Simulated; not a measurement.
The cell is Li3As (BiF3 type); cell and atoms were relaxed with r2SCAN. Space group Fm-3m (No. 225), cubic; conventional cell a = 6.108 Å, 14.24 Å³ an atom. Around Li lie 4 Li at 2.64 Å and 4 As at 2.64 Å; around Li lie 8 Li at 2.64 Å and 6 As at 3.05 Å; around As lie 14 Li at 2.64–3.05 Å.

The questions ask for values computed with a PAW code on this geometry. These are computed values for a non-magnetic cell that may be hypothetical; none is a measurement.

Task: Is there a gap with LDA, and of what kind?

Result: The LDA gap is indirect, 1.16 eV (K–Γ (0.82 of the way from K) to X), below the direct gap of 2.34 eV at Γ.

Task: What does PBE+SOC give for the gap (8×8×8 mesh)?

Result: PBE+SOC gives an indirect gap of 1.10 eV, from Γ to X; the least direct gap is 2.31 eV at Γ. Spin-orbit coupling itself accounts for -0.08 eV. The gap differs by -0.06 eV from LDA's.

Task: What does r2SCAN give for the gap (8×8×8 mesh)?

Result: r2SCAN gives an indirect gap of 1.64 eV, from K–Γ (0.82 of the way from K) to X; the least direct gap is 3.10 eV at Γ. The gap differs by +0.48 eV from LDA's.

Task: What does HSE06+SOC give for the gap (4×4×4 mesh)?

Result: HSE06+SOC gives an indirect gap of 1.68 eV, from Γ to X; the least direct gap is 3.14 eV at Γ. The gap differs by +0.52 eV from LDA's.

Task: What does PBE0 give for the gap (6×6×6 mesh)?

Result: PBE0 gives an indirect gap of 2.41 eV, from K–Γ (0.82 of the way from K) to X; the least direct gap is 3.86 eV at Γ. The gap differs by +1.25 eV from LDA's.

Task: What does G0W0@PBE with 422 empty bands, a screening cutoff of 220 eV and a 4×4×4 mesh give?

Result: 2.01 eV (the shift on the mesh added to PBE's least gap). G0W0 moves the gap on the mesh from 1.17 eV (PBE) to 2.00 eV (Γ to X). Renormalisation factors Z lie between 0.72 and 0.77. G0W0 values are finite-basis, finite-mesh values.

Task: How strongly does the crystal screen a field with clamped ions (r2SCAN)?

Result: ε∞: 7.46 in all directions. Born charges, averaged over directions: Li +0.73 to +1.35, As -2.81 e.

Task: What fraction of exact exchange does the dielectric-dependent hybrid take (1/ε∞ of PBE, averaged over directions)?

Result: 0.116.

Only the levels marked +SOC include spin-orbit coupling.

Where an edge lies off the special points, it is a point of the mesh or the k point where a search put PBE's edge or least direct gap, reused for the other functionals, whose own edges may lie a little apart; PBE's own value is read along its path and can be a few hundredths of an eV high.

The meshes of the hybrids are coarse, so their gaps aren't converged to the digits shown.

Run but not listed, since they were read on a mesh alone, on too coarse a mesh, or into states of the vacuum: LC-ωPBE.

Timing: 12 timed runs behind this (inputs of 4 atoms) took 1.2 s to 2.2 min of wall time each (median 12 s), on 2 threads of Arm Neoverse V1. Of these: LDA single point, 1.2 s; PBE band structure, 1.5 s; r2SCAN single point, 3 s; PBE relaxation, 3.7 s; r2SCAN relaxation, 4 s; PBE0 single point, 87 s. Launch command: `dft run input.yaml --threads 2 --pin off --max-ram 2211MiB --backend cpu --events-out ev --progress --plain --runs-dir out`. Each time covers all that its run computed. The hosts were shared, and the program was a development build.
